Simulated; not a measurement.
NaHF$_{2}$: relaxed-ion elastic tensor

These are results of DFT PBE, scalar-relativistic, plane waves, PAW, not measurements. Settings: 420 eV plane-wave cutoff, Γ-centred 6×6×4 mesh, fixed occupations. No spin polarisation.

The cell, relaxed at this level:
```xyz
8
Lattice="3.5302 0.0000 0.0000 -1.7651 3.0572 0.0000 0.0000 0.0000 9.2595" Properties=species:S:1:pos:R:3 pbc="T T T"
Na    0.0000    0.0000    0.0000
Na    0.0000    0.0000    4.6297
H     0.0000    2.0381    2.3149
H     1.7651    1.0191    6.9446
F     1.7651    1.0191    8.0916
F     0.0000    2.0381    3.4619
F     0.0000    2.0381    1.1679
F     1.7651    1.0191    5.7976
```

It was reached by relaxing an invented guess, and it needn't be the stable form of this composition.

Task: Give the relaxed-ion elastic constants (GPa, Voigt order xx yy zz yz xz xy, on the Cartesian axes of the cell above).

Result:
```
42.3 16.9 24.0  0.0  0.0  0.0
16.9 42.3 24.0  0.0  0.0  0.0
23.9 23.9 90.5  0.0  0.0  0.0
 0.0  0.0  0.0  6.2  0.0  0.0
 0.0  0.0  0.0  0.0  6.2  0.0
 0.0  0.0  0.0  0.0  0.0 12.7
```

Task: Is the crystal stable against homogeneous strain?

Result: Yes: the least eigenvalue of the tensor is 6.2 GPa.

Task: And the moduli of a polycrystal (Hill averages)?

Result: B = 32 GPa, G = 11 GPa, E = 29 GPa, ν = 0.34.

Timing: the PBE elastic-constant run behind this (8 atoms in its input) took 1.9 min (wall time) on one thread of Intel Xeon Platinum 8488C (Sapphire Rapids), with a peak memory of 0.49 GiB. Launch command: `dft run input.yaml --threads 1 --pin off --max-ram 2560MiB --backend cpu --events-out ev --progress --plain --runs-dir out`. The host was shared, so the time is rough. The program was a development build.
